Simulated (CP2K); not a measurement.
Crystal: TePt.

```
Pt Te
1.0
     3.95488    0.00000    0.00000
    -1.97744    3.42502    0.00000
     0.00000    0.00000    3.85976
Pt Te
1 1
Direct
  0.00000 0.00000 0.00000
  0.66667 0.33333 0.50000
```

Measurements of this composition are mostly on another form, of space group No. 166.

| Quantity | Value |
| --- | --- |
| Program | CP2K 2026.2 |
| Task | single point |
| Functional | PBE |
| Potentials or basis | POTENTIAL_UZH Pt GTH-PBE-q18, Te GTH-PBE-q6; TZVP-MOLOPT-PBE-GTH basis |
| Density cutoff | 6123 eV |
| k mesh | 8 × 8 × 7 |
| Occupations | fermi-dirac, width 0.05 eV |
| Spin | no spin polarisation |

On this cell: pressure -10.5 GPa; largest force under 0.003 eV/Å; band gap on the k mesh none (metal or under the smearing width).

The same run follows on a disturbed copy (atoms moved at random, drawn with an rms of 0.05 Å):

```xyz
2
Lattice="3.9549 0.0000 0.0000 -1.9774 3.4250 0.0000 0.0000 0.0000 3.8598" Properties=species:S:1:pos:R:3 pbc="T T T"
Pt    0.0271    0.0113   -0.0529
Te    1.9246    1.1282    1.9510
```

Problem. What changes?

Solution. The energy (extrapolated to zero smearing) moves by -3.5 meV/atom; pressure -10.2 GPa; largest force 0.117 eV/Å; band gap on the k mesh none (metal or under the smearing width).

Forces in eV/Å, atoms in the order of the input:
```
Pt   0.071  0.017 -0.091
Te  -0.071 -0.017  0.090
```

Stress tensor (GPa, compression positive):
```
 -8.76  -0.50  -0.24
 -0.50  -8.56  -0.10
 -0.24  -0.10 -13.34
```

The energy falls, though the first cell shows no forces: that form is unstable against this distortion, unless noise or another electronic state is at work.

Caveats: the basis of atomic orbitals isn't converged, which shifts pressures, moduli and gaps.

Of two timed runs behind this (PBE single point; inputs of 2 atoms), the shorter took 75 s of wall time and the longer 95 s, on one thread of Intel Xeon Platinum 8259CL (Skylake/Cascade Lake). Launch command: `OMP_NUM_THREADS=1 cp2k.psmp -i tept_scf.inp -o tept_scf.out`. The hosts were shared with other jobs, which can slow a run.
